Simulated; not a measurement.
The elements of this relaxed trial crystal are hidden behind letters.

```
lattice vectors (Å)
   0.0000    4.7566    4.7566
   4.7566    0.0000    4.7566
   4.7566    4.7566    0.0000
fractional positions
X 0.5000 0.5000 0.5000
X 0.0000 0.0000 0.5000
X 0.5000 0.0000 0.5000
X 0.0000 0.5000 0.5000
X 0.5000 0.5000 0.0000
X 0.0000 0.5000 0.0000
X 0.5000 0.0000 0.0000
Z 0.0000 0.0000 0.0000
```

The calculation used an electronic-structure code, DFT PBE, scalar-relativistic, plane waves, PAW. Settings of the last relaxation (8-atom cell): 420 eV, 6×6×6 k points, Gaussian smearing of 0.10 eV, no spin polarisation.

```
Space group                              : Fm-3m (No. 225)
Conventional cell                        : a = 9.513 Å
Volume per atom                          : 26.90 Å³
Density                                  : 6.45 g/cm³
Formation energy                         : −0.01 eV/atom
Gap on the 6×6×6 mesh of the 8-atom cell : 0 eV (a metal)
```

Energies are uncorrected and count from the elements' standard states at the same level.

Problem. X is a p-block element of period 5 and Z is a p-block element of period 3. Which elements are they?

Solution. X = In, Z = S, so the formula is In7S. Density times volume gives a mean mass of 6.45 × 26.90/1.6605 = 104.5 u per atom, and this set has 104.5 u. Around In on a site of symmetry m-3m lie 12 In at 3.36 Å; around In on a site of symmetry mmm lie 10 In at 3.36 Å and 2 S at 3.36 Å; S has 12 In at 3.36 Å. Other sets within the hints have nearly the same mass, so mass alone doesn't settle it; this one was computed.

A structure relaxed within its symmetry needn't be a true minimum. Another cell of the same search, in P-3m1, lies 58 meV/atom lower, so this cell isn't the stable form at this level.

Time and hardware: 3 of the runs behind this (PBE cell relaxation; inputs of 8 to 16 atoms) needed 5.7 s to 6.7 min of wall time each, on one thread of Intel Xeon 6975P-C (Granite Rapids). Launch command: `dft run input.yaml --threads 1 --pin off --max-ram 2560MiB --backend cpu --events-out ev --progress --plain --runs-dir out`. The hosts were shared, and the program was a development build.
